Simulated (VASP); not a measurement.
# SnGe15 (F-43m) in VASP: settings compared, part 2 of 2

VASP 6.6.1.

**3. Band structure, PBEsol, spin-orbit coupling, no magnetisation**

INCAR

```
PREC = Accurate
ENCUT = 520
EDIFF = 1E-6
ISMEAR = 0
SIGMA = 0.03
LREAL = False
LASPH = True
NELM = 80
ALGO = Normal
ISIF = 2
LWAVE = False
LCHARG = False
LNONCOLLINEAR = True
MAGMOM = 0 0 0 0 0 0 0 0 0 0 0 0 0 0 0 0 0 0 0 0 0 0 0 0 0 0 0 0 0 0 0 0 0 0 0 0 0 0 0 0 0 0 0 0 0 0 0 0
LORBIT = 11
LSORBIT = True
GGA_COMPAT = False
GGA = PS
NBANDS = 252
KPAR = 4
```

KPOINTS

```
Automatic mesh
0
Gamma
  4 4 4
```

POSCAR

```
SnGe15                                  
1.0
   -0.0000000000      5.7334504475     -5.7334504475
    5.7334504475      5.7334504475     -0.0000000000
    5.7334504475      0.0000000000     -5.7334504475
  Sn              Ge            
     1    15
Direct
     0.5000000000000000    0.0000000000000000    0.5000000000000000
     0.4997644830673516    0.5002355169326484    0.4997644830673516
     0.0002355169326484    0.9997644830673516    0.4997644830673516
     0.0002355169326484    0.5002355169326484    0.4997644830673516
     0.4997644830673516    0.9997644830673516    0.0002355169326484
     0.4997644830673516    0.5002355169326484    0.0002355169326484
     0.0002355169326484    0.9997644830673516    0.0002355169326484
     1.0000000000000000    0.5000000000000000    0.0000000000000000
     0.3705408538132599    0.3883774385602204    0.3705408538132599
     0.3705408538132599    0.8705408538132599    0.3705408538132599
     0.8751720707770639    0.3751720707770639    0.3744837876688153
     0.8883774385602204    0.8705408538132599    0.3705408538132599
     0.3744837876688153    0.3751720707770639    0.8751720707770639
     0.3705408538132599    0.8705408538132599    0.8883774385602204
     0.8751720707770639    0.3751720707770639    0.8751720707770639
     0.8751720707770639    0.8744837876688153    0.8751720707770639
```

KPOINTS_OPT

```
explicit points
6
Reciprocal
 0.0000000000  0.0000000000  0.0000000000 1
 0.3750000000  0.3750000000  0.7500000000 1
 0.5000000000  0.5000000000  0.5000000000 1
 0.6250000000  0.2500000000  0.6250000000 1
 0.5000000000  0.2500000000  0.7500000000 1
 0.5000000000  0.0000000000  0.5000000000 1
```

Potentials or basis: VASP PAW PBE potentials, release 64 (Sn_d, Ge_d).

Command:

```bash
$ cat potpaw_PBE.64/Sn_d/POTCAR potpaw_PBE.64/Ge_d/POTCAR > POTCAR
$ mpirun -np 4 vasp_ncl > vasp.out
```

OUTCAR:

```text
PREC = Accurate
   ENCUT = 520
   EDIFF = 1E-6
   ISMEAR = 0
   LREAL = False
   LASPH = True
   NELM = 80
   ISIF = 2
   LNONCOLLINEAR = True
   LORBIT = 11
   LSORBIT = True
   GGA = PS

 ion  position               nearest neighbor table
   1  0.500  0.000  0.500-   9 2.57  10 2.57  12 2.57  14 2.57
   2  0.500  0.500  0.500-   9 2.45  10 2.45  11 2.49  13 2.49
   3  0.000  1.000  0.500-  12 2.45  10 2.45  11 2.49  16 2.49
   4  0.000  0.500  0.500-   9 2.45  12 2.45  11 2.49  15 2.49
   5  0.500  1.000  0.000-  14 2.45  10 2.45  13 2.49  16 2.49
   6  0.500  0.500  0.000-   9 2.45  14 2.45  13 2.49  15 2.49
[... 8 lines left out ...]
  15  0.875  0.375  0.875-   8 2.48   6 2.49   4 2.49   7 2.49
  16  0.875  0.874  0.875-   8 2.48   5 2.49   3 2.49   7 2.49

  LATTYP: Found a face centered cubic cell.
 ALAT       =    11.4669008950

  Lattice vectors:

 A1 = (   0.0000000000,   5.7334504475,  -5.7334504475)
 A2 = (   5.7334504475,   5.7334504475,   0.0000000000)
 A3 = (   5.7334504475,   0.0000000000,  -5.7334504475)

Analysis of symmetry for initial positions (statically):
=====================================================================
 Subroutine PRICEL returns:
 Original cell was already a primitive cell.

 Routine SETGRP: Setting up the symmetry group for a
 face centered cubic supercell.

 Subroutine GETGRP returns: Found 24 space group operations
 (whereof  4 operations were pure point group operations)
 out of a pool of 48 trial point group operations.

The static configuration has the point symmetry C_2v.
 The point group associated with its full space group is T_d .

Analysis of symmetry for dynamics (positions and initial velocities):
=====================================================================
 Subroutine PRICEL returns:
 Original cell was already a primitive cell.

 Routine SETGRP: Setting up the symmetry group for a
 face centered cubic supercell.

 Subroutine GETGRP returns: Found 24 space group operations
 (whereof  4 operations were pure point group operations)
 out of a pool of 48 trial point group operations.

The dynamic configuration has the point symmetry C_2v.
 The point group associated with its full space group is T_d .

Analysis of structural, dynamic, and magnetic symmetry:
=====================================================================
 Subroutine PRICEL returns:
 Original cell was already a primitive cell.

 Routine SETGRP: Setting up the symmetry group for a
 face centered cubic supercell.

 Subroutine GETGRP returns: Found 24 space group operations
 (whereof  4 operations were pure point group operations)
 out of a pool of 48 trial point group operations.

The overall configuration has the point symmetry C_2v.
 The point group associated with its full space group is T_d .

 Subroutine INISYM returns: Found 24 space group operations
 (whereof  4 operations are pure point group operations),
 and found     1 'primitive' translations

----------------------------------------------------------------------------------------

                                     Primitive cell

  volume of cell :     376.9452

  direct lattice vectors                    reciprocal lattice vectors
[... 2557 lines left out ...]
  -------------------------------------------------------------------------------------
  Total       -0.1371191     -0.1371191     -0.1371191      0.0000000      0.0000000      0.0000000
  in kB       -0.5828147     -0.5828147     -0.5828147      0.0000000      0.0000000      0.0000000
  external PRESSURE =      -0.5828147 kB  Pullay stress =       0.0000000 kB

 VOLUME and BASIS-vectors are now :
 -----------------------------------------------------------------------------
  energy-cutoff  :      520.00
  volume of cell :      376.95
      direct lattice vectors                 reciprocal lattice vectors
     0.000000000  5.733450448 -5.733450448    -0.087207521  0.087207521 -0.087207521
     5.733450448  5.733450448  0.000000000     0.087207521  0.087207521  0.087207521
     5.733450448  0.000000000 -5.733450448     0.087207521 -0.087207521 -0.087207521

 POSITION                                       TOTAL-FORCE (eV/Angst)
 -----------------------------------------------------------------------------------
      2.86673      2.86673     -5.73345         0.000000     -0.000000      0.000000
      5.73345      5.73345     -5.73075        -0.000000     -0.000000     -0.001222
      8.59748      5.73345     -2.86673         0.001222     -0.000000      0.000000
      5.73345      2.86943     -2.86673        -0.000000     -0.001222      0.000000
      5.73345      8.59748     -2.86673        -0.000000      0.001222      0.000000
      2.86943      5.73345     -2.86673        -0.001222     -0.000000      0.000000
[... 8 lines left out ...]
      7.16879      7.16879    -10.03551         0.003184      0.003184     -0.003184
     10.03157     10.03157    -10.03551        -0.003184     -0.003184     -0.003184
 -----------------------------------------------------------------------------------
    total drift:                               -0.000001     -0.000001      0.000001

  FREE ENERGIE OF THE ION-ELECTRON SYSTEM (eV)
  ---------------------------------------------------
  free  energy   TOTEN  =       -78.0960590610 eV

  energy  without entropy=      -78.0953423466  energy(sigma->0) =      -78.09570070

 Spin-Orbit-Coupling matrix elements

 Ion:    1  E_soc:     -0.1121295
 l=   1
     0.0000000    -0.0123355    -0.0123355
    -0.0123355     0.0000000    -0.0123355
    -0.0123355    -0.0123355     0.0000000
 l=   2
     0.0000000    -0.0012985     0.0000000    -0.0012985    -0.0050543
    -0.0012985     0.0000000    -0.0037907    -0.0012985    -0.0012636
     0.0000000    -0.0037907     0.0000000    -0.0037907     0.0000000
    -0.0012985    -0.0012985    -0.0037907     0.0000000    -0.0012636
    -0.0050543    -0.0012636     0.0000000    -0.0012636     0.0000000
 l=   3
     0.0000000     0.0000000     0.0000000     0.0000000     0.0000000     0.0000000     0.0000000
     0.0000000     0.0000000     0.0000000     0.0000000     0.0000000     0.0000000     0.0000000
     0.0000000     0.0000000     0.0000000     0.0000000     0.0000000     0.0000000     0.0000000
     0.0000000     0.0000000     0.0000000     0.0000000     0.0000000     0.0000000     0.0000000
[... 289 lines left out ...]
 l=   2
     0.0000000    -0.0001895     0.0000000    -0.0001895    -0.0007608
    -0.0001895     0.0000000    -0.0005706    -0.0001895    -0.0001902
     0.0000000    -0.0005706     0.0000000    -0.0005706     0.0000000
    -0.0001895    -0.0001895    -0.0005706     0.0000000    -0.0001902
    -0.0007608    -0.0001902     0.0000000    -0.0001902     0.0000000
 l=   3
     0.0000000     0.0000000     0.0000000     0.0000000     0.0000000     0.0000000     0.0000000
     0.0000000     0.0000000     0.0000000     0.0000000     0.0000000     0.0000000     0.0000000
     0.0000000     0.0000000     0.0000000     0.0000000     0.0000000     0.0000000     0.0000000
     0.0000000     0.0000000     0.0000000     0.0000000     0.0000000     0.0000000     0.0000000
     0.0000000     0.0000000     0.0000000     0.0000000     0.0000000     0.0000000     0.0000000
     0.0000000     0.0000000     0.0000000     0.0000000     0.0000000     0.0000000     0.0000000
     0.0000000     0.0000000     0.0000000     0.0000000     0.0000000     0.0000000     0.0000000

 total charge

# of ion       s       p       d       tot
------------------------------------------
    1        1.137   1.347  10.003  12.487
    2        1.131   1.230  10.022  12.383
    3        1.131   1.230  10.022  12.383
    4        1.131   1.230  10.022  12.383
    5        1.131   1.230  10.022  12.383
    6        1.131   1.230  10.022  12.383
[... 8 lines left out ...]
   15        1.133   1.215  10.018  12.366
   16        1.133   1.215  10.018  12.366
--------------------------------------------------
tot         18.111  19.884 160.302 198.297

 magnetization (x)

# of ion       s       p       d       tot
------------------------------------------
    1        0.000   0.000  -0.000  -0.000
    2       -0.000  -0.000  -0.000  -0.000
    3        0.000   0.000   0.000   0.000
    4       -0.000   0.000  -0.000   0.000
    5       -0.000   0.000  -0.000  -0.000
    6       -0.000  -0.000   0.000  -0.000
[... 8 lines left out ...]
   15       -0.000  -0.000  -0.000  -0.000
   16       -0.000  -0.000  -0.000  -0.000
--------------------------------------------------
tot         -0.000  -0.000  -0.000  -0.000

 magnetization (y)

# of ion       s       p       d       tot
------------------------------------------
    1        0.000   0.000   0.000   0.000
    2       -0.000   0.000  -0.000  -0.000
    3        0.000   0.000  -0.000   0.000
    4        0.000   0.000   0.000   0.000
    5        0.000  -0.000  -0.000  -0.000
    6        0.000   0.000   0.000   0.000
[... 8 lines left out ...]
   15        0.000   0.000  -0.000   0.000
   16        0.000   0.000   0.000   0.000
--------------------------------------------------
tot          0.000   0.000   0.000   0.000

 magnetization (z)

# of ion       s       p       d       tot
------------------------------------------
    1        0.000   0.000   0.000   0.000
    2        0.000   0.000  -0.000   0.000
    3       -0.000   0.000  -0.000  -0.000
    4        0.000  -0.000  -0.000  -0.000
    5        0.000   0.000   0.000   0.000
    6       -0.000   0.000  -0.000  -0.000
[... 8 lines left out ...]
   15       -0.000   0.000   0.000  -0.000
   16        0.000   0.000  -0.000   0.000
--------------------------------------------------
tot          0.000  -0.000  -0.000  -0.000
```

Run time: 47 min. Hardware: 4 MPI ranks of AMD EPYC 7R13 (Zen 3), shared host; peak memory 2.6 GiB.

What came out:

```yaml
Free_energy: -78.0961 eV
Pressure: -0.1 GPa
Largest_force: 0.008 eV/Å
Valence_electrons_inside_the_program's_atomic_spheres: Sn 12.49; Ge 12.38, 12.37, 12.42
```

Forces on the atoms (eV/Å):
```
Sn   0.000  0.000  0.000
Ge   0.000  0.000 -0.001
Ge   0.001  0.000  0.000
Ge   0.000 -0.001  0.000
Ge   0.000  0.001  0.000
Ge  -0.001  0.000  0.000
Ge   0.000  0.000  0.001
Ge   0.000  0.000  0.000
Ge   0.005  0.005  0.005
Ge  -0.005 -0.005  0.005
Ge  -0.003  0.003  0.003
Ge  -0.005  0.005 -0.005
Ge   0.003 -0.003  0.003
Ge   0.005 -0.005 -0.005
Ge   0.003  0.003 -0.003
Ge  -0.003 -0.003 -0.003
```

Caveat: the PAW data sets were made with another functional, which shifts forces and pressure a little.

**4. Band structure, r2SCAN**

INCAR

```
PREC = Accurate
ENCUT = 520
EDIFF = 1E-6
ISMEAR = 0
SIGMA = 0.03
LREAL = False
LASPH = True
NELM = 80
ALGO = Normal
ISIF = 2
LWAVE = False
LCHARG = False
METAGGA = R2SCAN
LMIXTAU = True
NBANDS = 126
KPAR = 4
```

KPOINTS

```
Automatic mesh
0
Gamma
  6 6 6
```

POSCAR is that of step 3.

KPOINTS_OPT is that of step 3.

Command:

```bash
$ cat potpaw_PBE.64/Sn_d/POTCAR potpaw_PBE.64/Ge_d/POTCAR > POTCAR
$ mpirun -np 4 vasp_std > vasp.out
```

Wall time 88 min (4 MPI ranks of AMD EPYC 7R13 (Zen 3), shared host); peak memory 1.3 GiB.

It converged, with:

| Property | Result |
| --- | --- |
| Free energy | -232.4793 eV |
| Pressure | 0.2 GPa |
| Largest force | 0.024 eV/Å |
| Band gap along the path | none (metal or under the smearing width) |

Forces on the atoms (eV/Å):
```
Sn   0.000  0.000  0.000
Ge   0.000  0.000  0.024
Ge  -0.024  0.000  0.000
Ge   0.000  0.024  0.000
Ge   0.000 -0.024  0.000
Ge   0.024  0.000  0.000
Ge   0.000  0.000 -0.024
Ge   0.000  0.000  0.000
Ge  -0.006 -0.006 -0.006
Ge   0.006  0.006 -0.006
Ge   0.001 -0.001 -0.001
Ge   0.006 -0.006  0.006
Ge  -0.001  0.001 -0.001
Ge  -0.006  0.006  0.006
Ge  -0.001 -0.001  0.001
Ge   0.001  0.001  0.001
```

Levels at points of the mesh, in eV from the Fermi level:
| k point | band 108 | band 109 | band 110 | band 111 | band 112 | band 113 | band 114 | band 115 | band 116 | band 117 |
| --- | --- | --- | --- | --- | --- | --- | --- | --- | --- | --- |
| (0.00, 0.00, 0.00) | -1.33 | -1.33 | -0.11 | -0.01 | -0.01 | -0.01 | 0.19 | 0.19 | 0.19 | 0.57 |
| (0.50, 0.00, 0.00) | -2.39 | -1.06 | -1.06 | -0.80 | -0.80 | 0.59 | 0.85 | 1.44 | 1.48 | 1.48 |
| (0.50, 0.50, 0.00) | -2.07 | -1.78 | -1.63 | -1.42 | -1.42 | 1.12 | 1.16 | 1.95 | 1.95 | 2.19 |

Caveat: the PAW data sets were made with another functional, which shifts forces and pressure a little; spin-orbit coupling is left out, which moves the levels of the heavy elements.

**5. Band structure, TB-mBJ**

POSCAR is that of step 4.

INCAR.step1

```
PREC = Accurate
ENCUT = 520
EDIFF = 1E-5
ISMEAR = 0
SIGMA = 0.03
LREAL = False
LASPH = True
NELM = 80
ALGO = Normal
ISIF = 2
LWAVE = True
LCHARG = False
NBANDS = 126
KPAR = 4
GGA = PE
```

INCAR.step2

```
PREC = Accurate
ENCUT = 520
EDIFF = 1E-6
ISMEAR = 0
SIGMA = 0.03
LREAL = False
LASPH = True
NELM = 80
ALGO = Normal
ISIF = 2
LWAVE = False
LCHARG = False
METAGGA = MBJ
NBANDS = 126
KPAR = 4
ISTART = 1
```

KPOINTS is that of step 4.

KPOINTS_OPT is that of step 4.

Potentials or basis: VASP PAW PBE potentials, release 64 (Sn_d, Ge_d).

Command:

```bash
$ cat potpaw_PBE.64/Sn_d/POTCAR potpaw_PBE.64/Ge_d/POTCAR > POTCAR
$ cp INCAR.step1 INCAR
$ mpirun -np 4 vasp_std > vasp.out
$ cp INCAR.step2 INCAR
$ mpirun -np 4 vasp_std > vasp.out
```

OUTCAR:

```text
PREC = Accurate
   ENCUT = 520
   EDIFF = 1E-6
   ISMEAR = 0
   LREAL = False
   LASPH = True
   NELM = 80
   ISIF = 2
   METAGGA = MBJ
   ISTART = 1

 ion  position               nearest neighbor table
   1  0.500  0.000  0.500-   9 2.57  10 2.57  12 2.57  14 2.57
   2  0.500  0.500  0.500-   9 2.45  10 2.45  11 2.49  13 2.49
   3  0.000  1.000  0.500-  12 2.45  10 2.45  11 2.49  16 2.49
[... 2264 lines left out ...]
  -------------------------------------------------------------------------------------
  Total    -1660.1996249  -1660.1996249  -1660.1996249      0.0000000     -0.0000000     -0.0000000
  in kB    -7056.5546286  -7056.5546286  -7056.5546286      0.0000000     -0.0000000     -0.0000000
  external PRESSURE =   -7056.5546286 kB  Pullay stress =       0.0000000 kB

 VOLUME and BASIS-vectors are now :
 -----------------------------------------------------------------------------
  energy-cutoff  :      520.00
  volume of cell :      376.95
      direct lattice vectors                 reciprocal lattice vectors
     0.000000000  5.733450448 -5.733450448    -0.087207521  0.087207521 -0.087207521
     5.733450448  5.733450448  0.000000000     0.087207521  0.087207521  0.087207521
     5.733450448  0.000000000 -5.733450448     0.087207521 -0.087207521 -0.087207521

 POSITION                                       TOTAL-FORCE (eV/Angst)
 -----------------------------------------------------------------------------------
      2.86673      2.86673     -5.73345         0.000000      0.000000     -0.000000
      5.73345      5.73345     -5.73075         0.000000      0.000000      0.285484
      8.59748      5.73345     -2.86673        -0.285484      0.000000     -0.000000
      5.73345      2.86943     -2.86673         0.000000      0.285484     -0.000000
      5.73345      8.59748     -2.86673         0.000000     -0.285484     -0.000000
      2.86943      5.73345     -2.86673         0.285484      0.000000     -0.000000
[... 8 lines left out ...]
      7.16879      7.16879    -10.03551         0.024579      0.024579     -0.024579
     10.03157     10.03157    -10.03551        -0.024579     -0.024579     -0.024579
 -----------------------------------------------------------------------------------
    total drift:                                0.000080      0.000079     -0.000080

  FREE ENERGIE OF THE ION-ELECTRON SYSTEM (eV)
  ---------------------------------------------------
  free  energy   TOTEN  =      1941.2299185211 eV

  energy  without entropy=     1941.2299185212  energy(sigma->0) =     1941.22991852
```

OUTCAR.step1:

```text
PREC = Accurate
   ENCUT = 520
   EDIFF = 1E-5
   ISMEAR = 0
   LREAL = False
[... 2293 lines left out ...]
      5.73345      8.59748     -2.86673        -0.000000      0.011171      0.000000
      2.86943      5.73345     -2.86673        -0.011171      0.000000      0.000000
[... 8 lines left out ...]
      7.16879      7.16879    -10.03551        -0.001229     -0.001229      0.001229
     10.03157     10.03157    -10.03551         0.001229      0.001229      0.001229
 -----------------------------------------------------------------------------------
    total drift:                                0.000001      0.000000     -0.000001

  FREE ENERGIE OF THE ION-ELECTRON SYSTEM (eV)
  ---------------------------------------------------
  free  energy   TOTEN  =       -71.1636720758 eV

  energy  without entropy=      -71.1634187362  energy(sigma->0) =      -71.16354541
```

Wall time 26 min (4 MPI ranks of AMD EPYC 7R13 (Zen 3), shared host); peak memory 1 GiB.

What came out:

| Property | Result |
| --- | --- |
| Band gap on the k mesh | 0.23 eV, direct |
| Band gap along the path | 0.23 eV, direct |

Levels at points of the mesh, in eV from the valence-band top:
| k point | band 109 | band 110 | band 111 | band 112 | band 113 | band 114 | band 115 | band 116 |
| --- | --- | --- | --- | --- | --- | --- | --- | --- |
| (0.00, 0.00, 0.00) | -1.22 | 0.00 | 0.00 | 0.00 | 0.23 | 0.47 | 0.47 | 0.47 |
| (0.50, 0.00, 0.00) | -0.99 | -0.98 | -0.71 | -0.71 | 0.85 | 1.10 | 1.65 | 1.68 |
| (0.50, 0.50, 0.00) | -1.65 | -1.50 | -1.28 | -1.28 | 1.33 | 1.36 | 2.12 | 2.13 |

Caveat: the PAW data sets were made with another functional, which shifts forces and pressure a little; spin-orbit coupling is left out, which moves the levels of the heavy elements.

**6. Summary**

| level | spin | k mesh | pressure (GPa) | largest force (eV/Å) |
| --- | --- | --- | --- | --- |
| PBEsol | off | 6 × 6 × 6 | 0.0 | - |
| PBEsol | SOC, no magnetisation | 4 × 4 × 4 | -0.1 | 0.01 |
| r2SCAN | off | 6 × 6 × 6 | 0.2 | 0.02 |
| TB-mBJ | off | 6 × 6 × 6 | - | - |

Alike in all rows: task band structure; potentials or basis VASP PAW PBE potentials, release 64 (Sn_d, Ge_d); cell as given; cutoff (eV) 520; smearing gaussian 0.03 eV.

Caveats: the PAW data sets were made with another functional, which shifts forces and pressure a little; spin-orbit coupling is left out, which moves the levels of the heavy elements (some runs).

Total energies depend on the potentials used, so only differences within one code and one set of settings carry meaning.
